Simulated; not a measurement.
## PaAs in the rocksalt structure

Level of theory: DFT, PBE+U (U_eff = 3 eV on Pa 5f), scalar-relativistic, collinear spin; plane waves to 420 eV with PAW datasets, Γ-centred 8×8×8 mesh, 0.05 eV Gaussian smearing; PAW files: the program's generated set soft_2.

```xyz
2
Lattice="0.0000 2.9594 2.9594 2.9594 0.0000 2.9594 2.9594 2.9594 0.0000" Properties=species:S:1:pos:R:3 pbc="T T T"
Pa    2.9594    2.9594    2.9594
As    0.0000    0.0000    0.0000
```

The cell was built from a prototype; rock salt is the usual structure of such lanthanide and actinide compounds.

Magnetic state: ferromagnetic, site spin moments Pa 0.91 μB.

The cell above was scaled in volume, with the cubic shape held. Energies are counted from the cell above.

| V (Å³/atom) | ΔE (meV/atom) | P (GPa) | largest moment (μB) |
| --- | --- | --- | --- |
| 24.49 | 27.9 | 6.5 | 0.87 |
| 24.88 | 14.6 | 4.6 | 0.88 |
| 25.40 | 3.7 | 2.2 | 0.90 |
| 25.92 | 0.0 | 0.1 | 0.91 |
| 26.44 | 2.7 | -1.8 | 0.93 |
| 26.96 | 11.2 | -3.5 | 0.95 |
| 27.73 | 33.6 | -5.7 | 0.97 |
| 28.51 | 66.0 | -7.6 | 1.00 |

Q: What do the points give for the equilibrium volume, the bulk modulus and its pressure derivative (third-order Birch–Murnaghan)?

A: V0 = 25.95 Å³/atom, B0 = 99 GPa, B0′ = 4.3.

B0·V0 = 98.9 GPa × 25.95 Å³ = 16.02 eV/atom sets the scale: near the minimum ΔE ≈ ½ B0 V0 x², with x = V/V0 − 1, and a pressure of 1.0 GPa squeezes the volume by about 1 %. At the ends of the curve: x = −5.6 % predicts 25.2 meV/atom and the run gives 27.9; x = +9.9 % predicts 78.0 meV/atom and the run gives 66.0. The lopsidedness is anharmonic: atoms resist being pushed together more than being pulled apart.

The moment grows with the volume: wider spacing narrows the bands, and exchange then polarises them more fully.

Open d and f shells can converge to several self-consistent states; this is the one that the run reached. These numbers lack spin–orbit coupling. The order of the orbitals lowers the symmetry, along an axis that is one of several equivalent ones. Site moments are of spin, integrated over atomic spheres. A U this large suits insulating oxides and halides; in metallic or weakly ionic compounds it tends to overlocalise the f shell and to swell the cell, often by several per cent. Moments, order and f weight that it makes in a metal aren't predictions. Only parallel moments were tried, so the real magnetic order may be another.

Run times: 8 of the runs behind this (inputs of 2 atoms) took 51 s to 1.7 min of wall time each (median 57 s), on 2 threads (processor not recorded). The program was a development build.
